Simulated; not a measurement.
# AlCuTe2: the cost of one run

Method: DFT PBEsol, scalar-relativistic, plane waves, PAW.

The COD entry's cell or inner coordinates are ideal or old and differ from later refinements, so a difference from it is no clean test against experiment.

## 1. Starting point

Symmetry: I-42d, No. 122, tetragonal system. Conventional cell: a = 5.976 Å, b = 5.976 Å, c = 11.804 Å, α = 90.00°, β = 90.00°, γ = 90.00°. Al (site symmetry -4) has 4 Te at 2.58 Å as nearest neighbours. Cu (site symmetry -4) is surrounded by 4 Te at 2.58 Å. Te (site symmetry 2) has 2 Al at 2.58 Å and 2 Cu at 2.58 Å as nearest neighbours.

Structure file:

```
CELL_PARAMETERS angstrom
-2.98800 2.98800 5.90200
2.98800 -2.98800 5.90200
2.98800 2.98800 -5.90200
ATOMIC_POSITIONS crystal
Al 0.50000 0.50000 0.00000
Al 0.25000 0.75000 0.50000
Cu 0.00000 0.00000 0.00000
Cu 0.75000 0.25000 0.50000
Te 0.37500 0.37500 0.50000
Te 0.62500 0.12500 0.00000
Te 0.87500 0.87500 0.50000
Te 0.12500 0.62500 0.00000
```

The structure comes from the Crystallography Open Database.

## 2. Probe: one point at the start

input.yaml

```yaml
crystal:
  lattice:
    - [-2.988, 2.988, 5.902]
    - [2.988, -2.988, 5.902]
    - [2.988, 2.988, -5.902]
  atoms:
    - { symbol: Al, position: [0.5, 0.5, 0.0] }
    - { symbol: Al, position: [0.25, 0.75, 0.5] }
    - { symbol: Cu, position: [0.0, 0.0, 0.0] }
    - { symbol: Cu, position: [0.75, 0.25, 0.5] }
    - { symbol: Te, position: [0.375, 0.375, 0.5] }
    - { symbol: Te, position: [0.625, 0.125, 0.0] }
    - { symbol: Te, position: [0.875, 0.875, 0.5] }
    - { symbol: Te, position: [0.125, 0.625, 0.0] }
basis:
  ecutwfc: 420
kpoints:
  mp_grid: { grid: [4, 4, 4] }
hamiltonian:
  xc: pbesol
scf:
  occupations: { method: gaussian, width: 0.1 }
output:
  forces: true
  stress: true
  eigenvalues: true
```

On the command line:

```bash
$ dft run input.yaml --threads 4 --pin off --max-ram 5120MiB --backend cpu --events-out ev --progress --plain --runs-dir out
```

What time and memory should one allow on 4 threads of an x86-64 CPU, shared host?

About 6.1 s, with a peak of 0.71 GiB.
